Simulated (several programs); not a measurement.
**CsBr (h-MgO type) from semi-empirical methods to plane-wave DFT**

CsBr, h-MgO type, relaxed with r2SCAN in the unnamed code, was computed with several methods. The symmetry is P6_3/mmc (No. 194, hexagonal); conventional cell a = 6.215 Å, c = 7.262 Å, 60.74 Å³ an atom. Cs is surrounded by 5 Br at 3.59–3.63 Å; Br is surrounded by 5 Cs at 3.59–3.63 Å. (Calculated; spin-unpolarised; the phase may be known or hypothetical.)

```
Cs Br
1.0
     6.21534    0.00000    0.00000
    -3.10767    5.38264    0.00000
     0.00000    0.00000    7.26175
Cs Br
2 2
Direct
  0.33333 0.66667 0.25000
  0.66667 0.33333 0.75000
  0.66667 0.33333 0.25000
  0.33333 0.66667 0.75000
```

Gaps and times are for a single point on this cell; volume and bulk modulus come from each method's own relaxation or energy curve at fixed shape, which is too stiff where a cell has free coordinates or axes. Times are rough, from shared hosts (Arm Neoverse V1; Arm Neoverse V2). A dagger marks a closed or tiny gap in a crystal that DFT finds insulating: a failure of the method or a wrong SCF state. A double dagger marks a value from a curve with shape and coordinates held. A star marks a curve whose lowest point is an end point. PM6 (MOPAC), PM7 (MOPAC), GFN1-xTB (tblite), GFN2-xTB (tblite) treat a cluster of cells at its zone centre, which samples few k points: where these miss a band edge, the gap comes out too large for that reason alone. Gaps from k meshes are read at a limited set of points (mesh, symmetry points, PBE's band edges), so each method's own least gap may be somewhat smaller. Force fields have no electrons; where one was fitted to this phase, its volume and modulus reflect the fit. xTB and the PM methods were fitted mostly to molecules, and can miss a solid's gap by electronvolts. Minimal bases can be far off for gaps. Times of the plane-wave ladder aren't listed, since it ran on unlike processors and cards. G0W0 is at finite bands, cutoff and mesh. d marks a direct gap, i an indirect one (no mark: not told apart), a dash a value that wasn't computed or didn't pass its checks.

```csv
method,kind,gap (eV),own volume (Å³/atom),bulk modulus (GPa),atoms computed,processor time
PBEsol,semilocal,–,57.57,–,4,–
ffield.eim (LAMMPS),force field,–,–,–,4,–
PM7 (MOPAC),semi-empirical,9.12,–,–,cluster,–
PM6 (MOPAC),semi-empirical,10.16,–,–,cluster,–
GFN1-xTB (tblite),tight binding,0.01†,–,–,cluster,–
GFN2-xTB (tblite),tight binding,6.20,–,–,cluster,–
light PBE (260 eV and a coarse mesh),light plane-wave,4.08 d,–,–,4,1.6 s
PBE,semilocal,4.07 d,61.89,8‡,4,–
PBE/SZV (CP2K),small basis,2.68 d,66.16*‡,9*‡,4,–
LDA,semilocal,3.83 d,53.84,–,4,–
PBE/DZVP (CP2K),small basis,4.22 d,62.23‡,9‡,4,–
r2SCAN,semilocal,4.66 d,60.74,9‡,4,–
PBE+SOC,semilocal,3.96 i,–,–,4,–
PBE/single zeta (GPAW),small basis,3.92 d,–,–,4,–
G0W0@LDA (140 eV screening cutoff),many-body,6.53,–,–,4,–
G0W0@PBE (140 eV screening cutoff),many-body,6.61,–,–,4,–
```

Against r2SCAN (4.66 eV) and with closed or daggered gaps left aside, the nearest gap at the points sampled is that of PBE/DZVP (CP2K) (-0.44 eV) and the farthest that of PM6 (MOPAC) (+5.50 eV). r2SCAN is only a yardstick of convenience: semilocal gaps usually lie below measured ones, which GLLB-SC and hybrids aim to mend.

Volumes against r2SCAN's: PBEsol -5.2 %, PBE +1.9 %, LDA -11.3 %.

Runs without a result: GLLB-SC (GPAW) (single point), ffield.eim (LAMMPS) (relaxation).

Only the rows marked +SOC include spin-orbit coupling.
